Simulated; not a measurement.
input.yaml

```yaml
crystal:
  lattice:
    - [-1.8413924281, 1.8413924281, 1.8413924281]
    - [1.8413924281, -1.8413924281, 1.8413924281]
    - [1.8413924281, 1.8413924281, -1.8413924281]
  atoms:
    - { symbol: Cd, position: [0.0, 0.0, 0.0] }
hamiltonian:
  xc: rpbe
  pseudopotentials:
    kind: paw
    paw:
      Cd: "pseudopotentials/Cd.paw"
basis:
  ecutwfc: 420
  fft_grid_basis: typed
kpoints:
  mp_grid: { grid: [20, 20, 20], shift: [0, 0, 0] }
magnetization:
  spin_polarized: false
scf:
  occupations: { method: fermi_dirac, width: 0.1 }
```

Terminal output

```
Engine: dft, aarch64-unknown-linux-gnu
Pseudopotentials: kind: paw
Pseudopotential: Cd, paw, valence charge 20, recommended cutoff 420 eV (normal) 
Functional definition: RPBE
  parameter kappa = 0.804
  parameter beta = 0.06672455060314922
  exchange = rpbe_x(kappa = kappa, mu = beta*pi^2/3)
  correlation = pbe_c(beta = beta)
Crystal: 1 atoms, lattice volume = 24.975 Å³
Basis set: ecut = 420 eV, 459 PW (Γ)
Bands: 14, of which v1, the nominal top of the filled ones, is band 10 counted from 1 (9 counted from 0)
Symmetry: 48 space group operations
Space group: Im-3m (ITA 229), of the structure as read, at distance tolerance 2.9e-5 Å
k-points: 256 of 8000
Non-local potential: Cd, projectors of the file, l = 0: 3, l = 1: 2, l = 2: 2, l = 3: 1
PAW form: soft (Blöchl's): semilocal exchange-correlation on the pseudo side does not see the compensation charge
PAW frozen core: Cd, regenerated for the run's functional, and the local potential with it (the file was generated under x = pbe(κ = 0.804, μ = 0.2195149727645171), c = pbe(β = 0.06672455060314922))
PAW one-centre angular grid: Cd, 590 points (default); XC on 64 Gauss nodes
Initial density: superposition of atomic densities (neutral atoms: chi_scale 0, normalization atom), corrected by the library's trained network
Initial wavefunctions: pseudopotential atomic-orbital guess
Functional: x = rpbe, c = pbe(β = 0.06672455060314922)
SCF iter   1: F=—  HF=-8262.652511 eV  |F-HF|=—  |Δ(HF+E_count)|=         —  Δρ=3.87e-3  dr2=3.18e-3  ethr=1.77e-3  ⟨swp⟩=5.3  Hψ=18064  notcnv=0
SCF iter   2: F=—  HF=-8262.651676 eV  |F-HF|=—  |Δ(HF+E_count)|=   8.35e-4  Δρ=1.25e-3  dr2=3.74e-4  ethr=1.59e-5  ⟨swp⟩=2.1  Hψ=7493  notcnv=0
SCF iter   3: F=—  HF=-8262.651584 eV  |F-HF|=—  |Δ(HF+E_count)|=   9.17e-5  Δρ=4.22e-4  dr2=2.63e-5  ethr=1.87e-6  ⟨swp⟩=2.2  Hψ=5000  notcnv=0
SCF iter   4: F=—  HF=-8262.651586 eV  |F-HF|=—  |Δ(HF+E_count)|=   1.50e-6  Δρ=5.63e-5  dr2=3.82e-7  ethr=1.32e-7  ⟨swp⟩=2.6  Hψ=5485  notcnv=0
iter 5 did not close the SCF: its close was put off for the readings that it lacked (scf_convergence_deferred on its scf_iter line)
SCF iter   5: F=-8262.651586 eV  HF=-8262.651586 eV  |F-HF|=1.70e-8  |Δ(HF+E_count)|=   3.34e-7  Δρ=9.07e-6  dr2=1.25e-8  ethr=1.91e-9  ⟨swp⟩=2.7  Hψ=6022  notcnv=0
SCF iter   6: F=-8262.651586 eV  HF=-8262.651586 eV  |F-HF|=5.51e-10  |Δ(HF+E_count)|=   1.91e-8  Δρ=2.07e-6  dr2=6.16e-10  ethr=6.24e-11  ⟨swp⟩=1.0  Hψ=9628  notcnv=0
SCF 1 converged in 6 iterations: F = -8262.651586 eV  dr2 = 6.16e-10
SCF converged after 6 iterations
Free energy (F): -8262.651586 eV
Harris-Foulkes:  -8262.651586 eV  (|F-HF|=5.51e-10)
Internal energy: -8262.638708 eV  (E = F + TS)
E sigma→0 (E₀):  -8262.645147 eV
Entropy (-TS):   -0.012878 eV (-12.878 meV/atom)
Fermi energy:    12.258396 eV
--- Per-component energies (eV) ---
  E_band       = -436.954734
  E_kinetic    = 504.283412
  E_local      = -3156.863421  (includes V_loc(G=0)·N_el)
  E_nonlocal   = 31.171253
  E_hartree    = 1472.351326
  E_xc         = -176.852429
  E_vxc        = -221.279277  (∫ρ·V_xc dr)
  E_paw        = -4090.744686  (= ΣΔE_a)
  E_vpaw       = -538.968000  (= ΣTr[D̂ρ^β])
  E_aug_tail   = 0.000014  (compensation charges beyond the density's cutoff)
  E_ewald      = -2845.871998
  E_core_change = -0.112180  (= ΣΔE_core)
  E_smearing   = -0.012878  (= −TS)
  E_closure    = -0.000000  (closes the sum)
  Σ components = -8262.651586   (vs F -8262.651586, Δ=0.00e0)
```

Time and hardware: the run behind this took 1.8 s (wall time) on 2 threads (processor not recorded). The program was a development build.
